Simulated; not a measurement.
# KLuSe2 in the NaFeO2-type structure

The computed numbers are results of PBE, scalar-relativistic (no spin polarisation) in a plane-wave PAW code at 420 eV, 10×10×10 k-mesh, Gaussian smearing of 0.05 eV. The datasets are the program's generated set soft_2.

```yaml
crystal:
  lattice:
    - [2.07007, 1.19515, 7.66761]
    - [-2.07007, 1.19515, 7.66761]
    - [0.00000, -2.39031, 7.66761]
  atoms:
    - { symbol: K, position: [0.50000, 0.50000, 0.50000] }
    - { symbol: Lu, position: [0.00000, 0.00000, 0.00000] }
    - { symbol: Se, position: [0.26602, 0.26602, 0.26602] }
    - { symbol: Se, position: [0.73398, 0.73398, 0.73398] }
```

The cell came from substitution into a structure type; whether the compound takes it is for experiment to say.

The cell above was scaled in volume, and shape and atoms were relaxed at each volume within its symmetry. Energies are counted from the cell above.

The cell is relaxed to zero pressure at this level.

```json
{"V (Å³/atom)": "26.89", "ΔE (meV/atom)": "11.1", "P (GPa)": "2.4", "gap on the mesh (eV)": "1.84"}
{"V (Å³/atom)": "27.32", "ΔE (meV/atom)": "5.7", "P (GPa)": "1.7", "gap on the mesh (eV)": "1.88"}
{"V (Å³/atom)": "27.89", "ΔE (meV/atom)": "1.4", "P (GPa)": "0.8", "gap on the mesh (eV)": "1.94"}
{"V (Å³/atom)": "28.46", "ΔE (meV/atom)": "0.0", "P (GPa)": "0.0", "gap on the mesh (eV)": "1.99"}
{"V (Å³/atom)": "29.02", "ΔE (meV/atom)": "1.3", "P (GPa)": "-0.7", "gap on the mesh (eV)": "2.04"}
{"V (Å³/atom)": "29.59", "ΔE (meV/atom)": "5.0", "P (GPa)": "-1.3", "gap on the mesh (eV)": "2.08"}
{"V (Å³/atom)": "30.45", "ΔE (meV/atom)": "14.4", "P (GPa)": "-2.2", "gap on the mesh (eV)": "2.14"}
{"V (Å³/atom)": "31.30", "ΔE (meV/atom)": "27.9", "P (GPa)": "-2.9", "gap on the mesh (eV)": "2.19"}
```

What do the points give for the equilibrium volume, the bulk modulus and its pressure derivative (third-order Birch–Murnaghan)?

V0 = 28.45 Å³/atom, B0 = 37 GPa, B0′ = 4.5.

B0·V0 = 37.4 GPa × 28.45 Å³ = 6.63 eV/atom sets the scale: near the minimum ΔE ≈ ½ B0 V0 x², with x = V/V0 − 1, and a pressure of 0.4 GPa squeezes the volume by about 1 %. At the ends of the curve: x = −5.5 % predicts 10.0 meV/atom and the run gives 11.1; x = +10.0 % predicts 33.3 meV/atom and the run gives 27.9. The curve is steeper than the parabola on the compressed side and flatter on the expanded side: the bulk modulus rises with pressure.

Semilocal functionals underestimate band gaps, commonly by a third or more. No spin–orbit coupling, a notable omission for heavy elements.

Wall time of the runs with 4 atoms in the input, where recorded: PBE fixed-volume relaxation (7 runs), 67 to 84 s each; PBE single point, 87 s. They ran on 2 threads of Arm Neoverse V1. Launch command: `dft run input.yaml --threads 2 --pin off --max-ram 2662MiB --backend cpu --events-out ev --progress --plain --runs-dir out`. The times give a sense of scale, and aren't a controlled comparison. The hosts were shared with other jobs. The program was a development build.
